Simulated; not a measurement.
Theory: DFT PBE, scalar-relativistic, plane waves, PAW. Settings: cutoff 420 eV, Γ-centred meshes spaced at most about 0.3 Å⁻¹, and about 0.25 Å⁻¹ or finer for metals (2π included), Gaussian smearing. No spin polarisation.

All energies are static (0 K, no zero-point motion).

Two forms of ZrInSe3 were relaxed alike.

A.

```yaml
crystal:
  lattice:
    - [1.96824, 1.13636, 10.49053]
    - [-1.96824, 1.13636, 10.49053]
    - [0.00000, -2.27273, 10.49053]
  atoms:
    - { symbol: Zr, position: [0.28184, 0.28184, 0.28184] }
    - { symbol: In, position: [0.47824, 0.47824, 0.47824] }
    - { symbol: Se, position: [0.56446, 0.56446, 0.56446] }
    - { symbol: Se, position: [0.76909, 0.76909, 0.76909] }
    - { symbol: Se, position: [0.99587, 0.99587, 0.99587] }
```

B.

```yaml
crystal:
  lattice:
    - [3.45461, 1.99452, 6.51424]
    - [-3.45461, 1.99452, 6.51424]
    - [0.00000, -3.98904, 6.51424]
  atoms:
    - { symbol: Zr, position: [0.84110, 0.84110, 0.84110] }
    - { symbol: Zr, position: [0.15890, 0.15890, 0.15890] }
    - { symbol: In, position: [0.63743, 0.63743, 0.63743] }
    - { symbol: In, position: [0.36257, 0.36257, 0.36257] }
    - { symbol: Se, position: [0.96334, 0.56846, 0.21497] }
    - { symbol: Se, position: [0.21497, 0.96334, 0.56846] }
    - { symbol: Se, position: [0.56846, 0.21497, 0.96334] }
    - { symbol: Se, position: [0.03666, 0.43154, 0.78502] }
    - { symbol: Se, position: [0.78502, 0.03666, 0.43154] }
    - { symbol: Se, position: [0.43154, 0.78502, 0.03666] }
```

**Question.** Which would you expect to be lower, and how large is the difference?

**Answer.** B is lower, by 14 meV/atom. A has space group R3m (No. 160), 28.2 Å³/atom and no gap on its mesh; B has the ilmenite type, space group R-3 (No. 148), 26.9 Å³/atom and no gap. Counting Se atoms around In and Zr (those within 1.25 times the shortest such distance or 1.15 times the sum of covalent radii, 1.27 where that leaves under three; a plus sign parts nearer from farther groups), A has Zr 6, In 4 and B has Zr 6, In 3+3. In A, around Zr lie 6 Se at 2.72–2.78 Å; In has 4 Se at 2.64–2.71 Å; Se on its first site is surrounded by 1 In at 2.71 Å and 3 Zr at 2.78 Å; 2 more sites not described. In B, Zr is surrounded by 6 Se at 2.68–2.74 Å; In is surrounded by 3 Se at 2.80 Å and 3 Se at 3.06 Å; around Se lie 2 Zr at 2.68–2.74 Å, 1 In at 2.80 Å and 1 In at 3.06 Å. Both come from invented guesses.

The k mesh leaves some 4 meV/atom of noise in the energy of each metallic cell. No dispersion correction is applied, so the spacing and binding between layers, chains or molecules are poorly described (R3m), and this can change margins and order among such cells. In R3m an odd number of electrons in the primitive cell allows no gap without spin; a larger cell or a magnetic state could open one. A magnetic state wasn't ruled out in cells without spin, among them R3m. Cells relaxed within their symmetry can be saddle points.
